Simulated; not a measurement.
Level of theory: DFT PBE, scalar-relativistic, plane waves, PAW. All cells share a 420 eV cutoff and Γ-centred k meshes spaced at most about 0.3 Å⁻¹ (about 0.25 or finer for metals, 2π included). No spin polarisation.

Temperature and zero-point effects are left out.

Two forms of Ca₃H were relaxed alike.

1.

```
CELL_PARAMETERS angstrom
0.00000 4.14675 4.14675
4.14675 0.00000 4.14675
4.14675 4.14675 0.00000
ATOMIC_POSITIONS crystal
Ca 0.25000 0.25000 0.25000
Ca 0.75000 0.75000 0.75000
Ca 0.50000 0.50000 0.50000
H 0.00000 0.00000 0.00000
```

2.

```
CELL_PARAMETERS angstrom
-2.39970 2.39970 5.96269
2.39970 -2.39970 5.96269
2.39970 2.39970 -5.96269
ATOMIC_POSITIONS crystal
Ca 0.50000 0.50000 0.00000
Ca 0.25000 0.75000 0.50000
Ca 0.75000 0.25000 0.50000
H 0.00000 0.00000 0.00000
```

Question: Which form is favoured at zero pressure, and by what margin per atom?

Answer: Cell 2 is lower, by 113 meV/atom. Cell 1 has the BiF3 (D0_3) type, space group Fm-3m (No. 225), 35.7 Å³/atom and no gap on its mesh; cell 2 has the TiAl3 (D0_22) type, space group I4/mmm (No. 139), 34.3 Å³/atom and no gap. Counting Ca atoms around H (those within 1.25 times the shortest such distance or 1.15 times the sum of covalent radii; a plus sign parts nearer from farther groups; the shortest distance is added where it is long for a bond), cell 1 has H 8+6 from 3.6 Å and cell 2 has H 4+8 from 3.4 Å. The denser one is the lower, and pressure would at first widen the difference. Even the lower one lies +0.45 eV/atom against the reference forms of the elements (uncorrected), so neither is stable at this level. In cell 1, around Ca on a site of symmetry -43m lie 4 Ca at 3.59 Å, 4 H at 3.59 Å and 6 Ca at 4.15 Å; around Ca on a site of symmetry m-3m lie 8 Ca at 3.59 Å and 6 H at 4.15 Å; H has 8 Ca at 3.59 Å and 6 Ca at 4.15 Å (long contacts). In cell 2, around Ca on a site of symmetry 4/mmm lie 4 H at 3.39 Å and 8 Ca at 3.83 Å; around Ca on a site of symmetry -4m2 lie 4 Ca at 3.39 Å, 4 Ca at 3.83 Å and 4 H at 3.83 Å; H has 4 Ca at 3.39 Å and 8 Ca at 3.83 Å. Both come from invented guesses. The lowest form computed isn't among them: it has space group P6_3/mmc (No. 194), 34.6 Å³/atom and lies 0.36 eV/atom below the best shown.

With hydrogen, zero-point motion can shift such differences by 10 meV/atom or more. Cells relaxed within their symmetry can be saddle points. Some candidate types were left out of the draw beforehand, so a known form may be missing.
